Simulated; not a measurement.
Theory: DFT PBE, scalar-relativistic, plane waves, PAW, and for the lanthanide a 4f-in-core norm-conserving potential. Settings: cutoff 630 eV, Γ-centred meshes spaced at most about 0.3 Å⁻¹, and about 0.25 Å⁻¹ or finer for metals (2π included), Gaussian smearing. No spin polarisation.

All energies are static (0 K, no zero-point motion).

Task: Which of these relaxed structures of Dy₂H is the lowest in energy?
1.

Space group P-4m2 (No. 115). a = 3.616 Å, b = 3.616 Å, c = 5.217 Å, α = 90.00°, β = 90.00°, γ = 90.00°
| atom | site | symmetry | x | y | z |
| --- | --- | --- | --- | --- | --- |
| Dy | 2g | 2mm. | 0.0000 | 0.5000 | 0.7650 |
| H | 1a | -4m2 | 0.0000 | 0.0000 | 0.0000 |

2.

Space group P-3m1 (No. 164). a = 3.617 Å, b = 3.617 Å, c = 5.561 Å, α = 90.00°, β = 90.00°, γ = 120.00°
| atom | site | symmetry | x | y | z |
| --- | --- | --- | --- | --- | --- |
| Dy | 2d | 3m. | 0.3333 | 0.6667 | 0.2443 |
| H | 1a | -3m. | 0.0000 | 0.0000 | 0.0000 |

Result: 1. The other, cell 2, lies 30 meV/atom higher. Forms: cell 1 P-4m2; cell 2 anti-cadmium iodide type, P-3m1. Counting H atoms around Dy (those within 1.25 times the shortest such distance or 1.15 times the sum of covalent radii): cell 1 has Dy 2; cell 2 has Dy 3. Both come from invented guesses.

The k mesh leaves some 4 meV/atom of noise in the energy of each metallic cell. With hydrogen, zero-point motion can shift such differences by 10 meV/atom or more. Cells relaxed within their symmetry can be saddle points. Some structure types and database cells were kept out of the candidates from the start, so a known form may be missing.

The lanthanide is trivalent by construction, without f bands, f moments or other valences.
